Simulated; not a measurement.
**Property card of a VS₂ sheet**

It was reached by relaxing an invented guess, and it needn't be the stable form of this composition.

Computed with DFT PBE, scalar-relativistic, plane waves, PAW. Cutoff 420 eV; k points 18×18×1 on the computed 3-atom cell (Γ-centred); Gaussian smearing, width 0.10 eV; collinear spin from starting moments 0.5 0.0 0.0 μB.

Only a and b repeat, and vacuum parts the sheet from its images along c.

```cif
data_structure
_symmetry_space_group_name_H-M 'P 1'
_symmetry_Int_Tables_number 1
_cell_length_a 3.1890
_cell_length_b 3.1890
_cell_length_c 28.9849
_cell_angle_alpha 90.000
_cell_angle_beta 90.000
_cell_angle_gamma 120.000
_cell_volume 255.28
loop_
_atom_site_label
_atom_site_type_symbol
_atom_site_fract_x
_atom_site_fract_y
_atom_site_fract_z
_atom_site_occupancy
V1 V 0.00000 0.00000 0.29205 1
S1 S 0.66667 0.33333 0.24145 1
S2 S 0.33333 0.66667 0.34264 1
```

Energies over the elements count from the elements' standard structures at the same level, with no fitted energy shifts.

```json
{
  "Layer group": "p-3m1 (No. 72)",
  "In-plane cell": "a = 3.189 Å, b = 3.189 Å, γ = 120.0°",
  "Area per atom": "2.94 Å²",
  "Thickness between the outermost nuclei": "2.93 Å",
  "Energy over the elements": "−0.87 eV/atom",
  "Band gap over mesh and path": "none (metal or semimetal)",
  "Net moment per atom": "0.16 μB",
  "Moment by site": "V 0.4 μB",
  "Density of states at the Fermi level": "1.4 states/eV per cell",
  "Löwdin character within 0.5 eV of the Fermi level": "V 3d 74 %, S 3p 22 %",
  "Bader charges (e)": "V1 1.45, S2 -0.73, S3 -0.73"
}
```

The last run used collinear spin, an 18×18×1 mesh for its 3-atom cell and Gaussian smearing of 0.10 eV. No Hubbard U is applied to the 3d shell of V. The reference form of S is held partly by dispersion forces, which this level lacks. The magnetic state reached may not be the lowest. Site moments count only spheres around the atoms; the net moment includes the space between them.

One of the runs behind this (3 atoms in its input, 3 SCF iterations), took 2.6 min (wall time) on one thread of Arm Neoverse N1, with a peak memory of 0.66 GiB. The command was `dft run input.yaml --threads 1 --pin off --max-ram 2560MiB --backend cpu --events-out ev --progress --plain --runs-dir out`. The host was shared with other jobs. The program was a development build.
